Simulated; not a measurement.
Computed with DFT PBE, scalar-relativistic, plane waves, PAW. Settings: cutoff 420 eV, Γ-centred meshes spaced at most about 0.3 Å⁻¹, and about 0.25 Å⁻¹ or finer for metals (2π included), Gaussian smearing. No spin polarisation.

Temperature and zero-point effects are left out.

Question: Order these relaxed structures of Ga3BSb2 by energy, lowest first, with the energy over the lowest of them.
1.

```xyz
6
Lattice="3.0371 0.0000 0.0000 0.0000 3.0371 0.0000 0.0000 0.0000 13.2202" Properties=species:S:1:pos:R:3 pbc="T T T"
Ga    0.0000    0.0000   11.8625
Ga    0.0000    0.0000    1.3578
Ga    0.0000    0.0000    6.6101
B     1.5186    1.5186    0.0000
Sb    1.5186    1.5186    3.9752
Sb    1.5186    1.5186    9.2450
```

2.

```xyz
6
Lattice="5.3239 0.0000 0.0000 -2.6619 4.6106 0.0000 0.0000 0.0000 5.7016" Properties=species:S:1:pos:R:3 pbc="T T T"
Ga   -1.3310    2.3053    2.8508
Ga    2.6619    0.0000    2.8508
Ga    1.3310    2.3053    2.8508
B     0.0000    0.0000    0.0000
Sb    2.6619    1.5369    0.0000
Sb    0.0000    3.0737    0.0000
```

3.

```xyz
6
Lattice="3.7523 0.0000 0.0000 -1.8762 3.2496 0.0000 0.0000 0.0000 10.7736" Properties=species:S:1:pos:R:3 pbc="T T T"
Ga    1.8762    1.0832    0.8694
Ga    1.8762    1.0832    4.6793
Ga    0.0000    0.0000    6.3345
B     0.0000    0.0000    8.4206
Sb    0.0000    2.1664    9.1599
Sb    0.0000    2.1664    2.8570
```

Answer: 3 (0 meV/atom), 1 (258 meV/atom), 2 (575 meV/atom). Forms: cell 3 P3m1; cell 1 P4/mmm; cell 2 P6/mmm. Cell 1 holds Sb–Sb nets (shortest 3.04 Å) (bonds between like non-metal atoms; other contacts aren't counted). All come from invented guesses. Even the lowest of the cells shown lies +0.25 eV/atom against the elements.

Spin–orbit coupling, which can matter for Sb, is left out. Cells relaxed within their symmetry can be saddle points. Some types were kept out of the candidates beforehand, so the set may lack a known form.
